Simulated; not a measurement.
# YbN: frozen-core PAW against all-electron methods

```
CELL_PARAMETERS angstrom
0.00000 2.40047 2.40047
2.40047 0.00000 2.40047
2.40047 2.40047 0.00000
ATOMIC_POSITIONS crystal
Yb 0.00000 0.00000 0.00000
N 0.50000 0.50000 0.50000
```

Atom numbers follow the list: Yb1, N2.

The structure comes from a relaxation in the same program, started in the rocksalt type, and has space group Fm-3m. Whether it is a known phase or the ground state wasn't checked.

Semilocal functionals without a Hubbard term describe localised f shells poorly; where the shell is localised, the real material differs.

No spin–orbit coupling, which matters for the heavy atoms here.

Levels of theory: DFT, LDA, PAW with the program's default frozen-core files, scalar-relativistic; DFT, LDA, all-electron LAPW, scalar-relativistic.

For PAW: a Γ-centred 14×14×14 k mesh, Fermi–Dirac smearing of 0.08 eV, cutoff 420 eV, no spin polarisation; the PAW files were made with PBE, and the program remakes their frozen cores for this functional. LAPW targets a basis error of 0.25 meV/atom. The runs share mesh, smearing and spin set-up. Plane-wave (PAW) pressures include the program's estimate of the Pulay term.

Stress and pressure are positive in compression.

Levels count from the Fermi level.

| quantity | PAW | LAPW |
| --- | --- | --- |
| pressure (GPa) | -11.22 | -11.20 |
| highest filled level at W (eV) | -0.267 | -0.268 |
| lowest empty level at W (eV) | 4.916 | 4.916 |
| highest filled level at X (eV) | -0.404 | -0.408 |
| lowest empty level at X (eV) | 0.452 | 0.452 |
| highest filled level at L (eV) | -0.406 | -0.407 |
| lowest empty level at L (eV) | 6.532 | 6.537 |

PAW's pressure differs from the LAPW value by -0.02 GPa.

Of two timed runs behind this (inputs of 2 atoms), the shorter took 5.9 s of wall time and the longer 50 s, on one thread (processor not recorded). The program was a development build.
